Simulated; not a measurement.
All numbers below come from an electronic-structure code, DFT PBE, scalar-relativistic, plane waves, PAW. Several structures of Al₅InN₆ were relaxed, and the powder pattern of one of them was computed from 10° to 70° in 2θ (λ = 1.5406 Å; lines under 1 % are left out).

Cu Kα1 powder pattern (kinematic, no thermal factors).
```
2θ (°)  relative intensity
 13.06                  22
 19.64                  10
 26.30                   6
 27.99                  10
 28.77                  20
 31.00                  21
 33.04                   5
 34.43                 100
 38.78                   4
 39.90                   7
 40.00                  15
 40.58                   7
 42.26                   7
 43.84                   5
 44.94                   7
 48.51                   7
 49.45                   5
 52.82                   8
 54.12                   1
 55.52                   5
 57.78                  27
 57.86                  16
 58.30                   2
 59.59                   2
 61.72                   2
 62.02                   5
 64.63                   2
 65.48                   2
 65.89                   4
 67.10                   4
 68.27                   2
 68.95                  10
 69.10                  24
```

Problem. Which structure gives it?
A.

```cif
data_structure
_symmetry_space_group_name_H-M 'P-4m2'
_symmetry_Int_Tables_number 115
_cell_length_a 3.1848
_cell_length_b 3.1848
_cell_length_c 13.5460
_cell_angle_alpha 90.000
_cell_angle_beta 90.000
_cell_angle_gamma 90.000
_cell_volume 137.39
loop_
_atom_site_label
_atom_site_type_symbol
_atom_site_symmetry_multiplicity
_atom_site_Wyckoff_symbol
_atom_site_fract_x
_atom_site_fract_y
_atom_site_fract_z
_atom_site_occupancy
Al1 Al 2 e 0.00000 0.00000 0.84165 1
Al2 Al 1 b 0.50000 0.50000 0.00000 1
Al3 Al 2 f 0.50000 0.50000 0.31691 1
In1 In 1 d 0.00000 0.00000 0.50000 1
N1 N 2 g 0.50000 0.00000 0.07917 1
N2 N 2 g 0.00000 0.50000 0.23755 1
N3 N 2 g 0.50000 0.00000 0.39420 1
```

B.

```cif
data_structure
_symmetry_space_group_name_H-M 'P4/mmm'
_symmetry_Int_Tables_number 123
_cell_length_a 2.9870
_cell_length_b 2.9870
_cell_length_c 12.6168
_cell_angle_alpha 90.000
_cell_angle_beta 90.000
_cell_angle_gamma 90.000
_cell_volume 112.57
loop_
_atom_site_label
_atom_site_type_symbol
_atom_site_symmetry_multiplicity
_atom_site_Wyckoff_symbol
_atom_site_fract_x
_atom_site_fract_y
_atom_site_fract_z
_atom_site_occupancy
Al1 Al 2 g 0.00000 0.00000 0.81480 1
Al2 Al 2 h 0.50000 0.50000 0.34322 1
Al3 Al 1 b 0.00000 0.00000 0.50000 1
In1 In 1 c 0.50000 0.50000 0.00000 1
N1 N 1 a 0.00000 0.00000 0.00000 1
N2 N 2 h 0.50000 0.50000 0.18605 1
N3 N 2 g 0.00000 0.00000 0.34281 1
N4 N 1 d 0.50000 0.50000 0.50000 1
```

C.

```cif
data_structure
_symmetry_space_group_name_H-M 'P-3m1'
_symmetry_Int_Tables_number 164
_cell_length_a 2.9522
_cell_length_b 2.9522
_cell_length_c 14.5989
_cell_angle_alpha 90.000
_cell_angle_beta 90.000
_cell_angle_gamma 120.000
_cell_volume 110.19
loop_
_atom_site_label
_atom_site_type_symbol
_atom_site_symmetry_multiplicity
_atom_site_Wyckoff_symbol
_atom_site_fract_x
_atom_site_fract_y
_atom_site_fract_z
_atom_site_occupancy
Al1 Al 1 a 0.00000 0.00000 0.00000 1
Al2 Al 2 d 0.33333 0.66667 0.83959 1
Al3 Al 2 d 0.66667 0.33333 0.67898 1
In1 In 1 b 0.00000 0.00000 0.50000 1
N1 N 2 d 0.66667 0.33333 0.91982 1
N2 N 2 c 0.00000 0.00000 0.75953 1
N3 N 2 d 0.33333 0.66667 0.60263 1
```

Solution. A. Its strongest line, at 2θ = 34.43°, has d = λ/(2 sin θ) = 2.603 Å and is the (1 0 3) reflection of the conventional P-4m2 cell with a = 3.185 Å, c = 13.546 Å. The others have their strongest lines at 42.8° (B); 43.2° (C).

The cells needn't be stable.
